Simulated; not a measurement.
Cu Kα1 powder pattern (kinematic, no thermal factors).
```
2θ (°)  relative intensity
 23.40                 100
 25.52                  86
 27.07                  29
 30.73                   7
 35.76                  17
 41.38                  23
 41.41                  76
 44.45                  37
 47.86                  15
 48.08                  29
 50.44                  13
 51.57                  11
 52.42                   4
 55.82                   9
 57.27                   9
 59.11                  12
 64.01                   5
 64.34                  12
 65.08                  12
 66.23                   6
 66.98                   3
 67.22                  11
 68.11                   6
 70.81                   5
 73.08                   8
 74.95                   4
 75.49                  11
 75.54                   4
 77.61                   7
 79.14                   6
 81.47                   6
 82.98                   3
 83.95                   5
 85.70                   3
 86.58                   3
 89.20                   4
 89.42                   5
 89.93                   2
```

The pattern is computed from a structure relaxed with the program, DFT PBE, scalar-relativistic, plane waves, PAW. No spin polarisation. Its elements are C, Zr.

Problem. Give the structure.

Solution. ZrC₄.
Space group Immm (No. 71). a = 4.360 Å, b = 5.017 Å, c = 5.813 Å, α = 90.00°, β = 90.00°, γ = 90.00°
| atom | site | symmetry | x | y | z |
| --- | --- | --- | --- | --- | --- |
| Zr | 2a | mmm | 0.0000 | 0.0000 | 0.0000 |
| C | 8l | m.. | 0.5000 | 0.1263 | 0.7440 |

A pattern alone doesn't exclude other cells with like lines; this is the one computed.

Another cell of ZrC4 relaxed alike, in P4/mmm, lies 45 meV/atom lower, so this cell isn't the stable form at this level.

The cell was found from a structure generator's guess, not taken from experiment.

Wall times, where recorded: PBE single point (5 atoms), 90 s; PBE cell relaxation (2 runs, 5 to 10 atoms), 1.7 to 2.6 min each. They ran on one thread of Arm Neoverse V2. Launch command: `dft run input.yaml --threads 1 --pin off --max-ram 2560MiB --backend cpu --events-out ev --progress --plain --runs-dir out`. Each time covers all that its run computed. The hosts were shared, and the program was a development build.
